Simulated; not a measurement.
# LaSi₂Ir₂: pressure and energy above given cell against volume ratio

Plane-wave density functional theory, PAW datasets, Gaussian smearing 0.05 eV: equation of state, the given cell scaled in volume with shape and atoms relaxed at each volume. The results are calculated, by an electronic-structure code.

The cell before it is scaled or strained (space group I4/mmm, No. 139):
```
cell vectors (Å)
  -2.0639     2.0639     5.1811
   2.0639    -2.0639     5.1811
   2.0639     2.0639    -5.1811
atoms (fractions of the cell vectors)
La  0.00000  0.00000  0.00000
Ir  0.75000  0.25000  0.50000
Ir  0.25000  0.75000  0.50000
Si  0.37040  0.37040  0.00000
Si  0.62960  0.62960  0.00000
```

Settings of every row: paw set soft_2; functional r2SCAN; spin treatment none; moment partition spheres; spin axis none; wave cutoff 500 eV; k mesh 10x10x10; symmetry use detected.

Atom hubbard u: 0 on all atoms.

Limits: no spin-orbit coupling, which can matter with elements this heavy.

```csv
row,volume ratio,V (Å³/atom),pressure (GPa),energy above given cell (meV per atom)
1,0.96,16.95,6.787,14.36
2,0.98,17.303,?,?
3,1,17.657,-0.01,0
4,1.02,18.01,-2.737,3.08
5,1.04,18.363,-5.09,11.78
6,1.07,18.893,-7.877,33.47
```

Question: what pressure and energy above given cell should row 2 give?

Worked fit of pressure. Take u = (V_r/V)^(2/3) − 1 with V_r = 18.01 Å³ an atom, which is twice the finite (Eulerian) strain; such expansions in the strain, on which the Birch-Murnaghan equation of state is built, carry the rest volume and the bulk modulus. The shown rows have u = 0.04127, 0.01328, 0, -0.01286, -0.03141. Least squares give pressure = −2.7434 + 192.785 × u + 926.34 × u² GPa; a straight line predicts inner rows, each left out in turn, worse (root mean square 0.59 against 0.021 GPa). The rows lie off it by -0.004, 0.010, 0.006, -0.021, 0.008 (root mean square 0.011 GPa). The pressure vanishes at u = 0.0134, or V = 17.65 Å³ an atom, and there the bulk modulus with shape and atoms relaxed is B = −V dP/dV = (2/3)(1 + u) dP/du = 147 GPa. The withheld row has u = 0.02706, so the fit gives −2.7434 + 192.785 × (0.02706) + 926.34 × (0.02706)² = 3.152 GPa.

The calculation gave 3.181 GPa. The fit lies 0.029 GPa (0.2 % of the column's range) below it; its largest miss of a shown row is 0.021 GPa.

Worked fit of energy above given cell. Take u = (V_r/V)^(2/3) − 1 with V_r = 18.01 Å³ an atom, which is twice the finite (Eulerian) strain; such expansions in the strain, on which the Birch-Murnaghan equation of state is built, carry the rest volume and the bulk modulus. The shown rows have u = 0.04127, 0.01328, 0, -0.01286, -0.03141. Least squares give energy above given cell = 3.042 − 434.97 × u + 17136.6 × u² meV per atom; a straight line predicts inner rows, each left out in turn, worse (root mean square 11 against 0.39 meV per atom). The rows lie off it by 0.08, -0.29, 0.04, 0.31, -0.14 (root mean square 0.2 meV per atom). Its lowest point lies at u = 0.0127, or V = 17.67 Å³ an atom, and the curvature there gives the bulk modulus with shape and atoms relaxed, B = (4/9)(1 + u)² E″(u)/V = 142 GPa. The withheld row has u = 0.02706, so the fit gives 3.042 − 434.97 × (0.02706) + 17136.6 × (0.02706)² = 3.82 meV per atom.

The calculation gave 3.45 meV per atom. The fit lies 0.37 meV per atom (11 % of the value, 1.1 % of the column's range) above it; its largest miss of a shown row is 0.31 meV per atom.

Wall times with 5 atoms in the input, where recorded: r2SCAN fixed-volume relaxation (5 runs), 40 to 48 s each; r2SCAN single point, 52 s. They ran on 4 threads of Arm Neoverse V2. Launch command: `dft run input.yaml --threads 4 --pin off --max-ram 8192MiB --backend cpu --events-out ev --progress --plain --runs-dir out`. Each time covers all that its run computed. The hosts were shared, and the program was a development build.
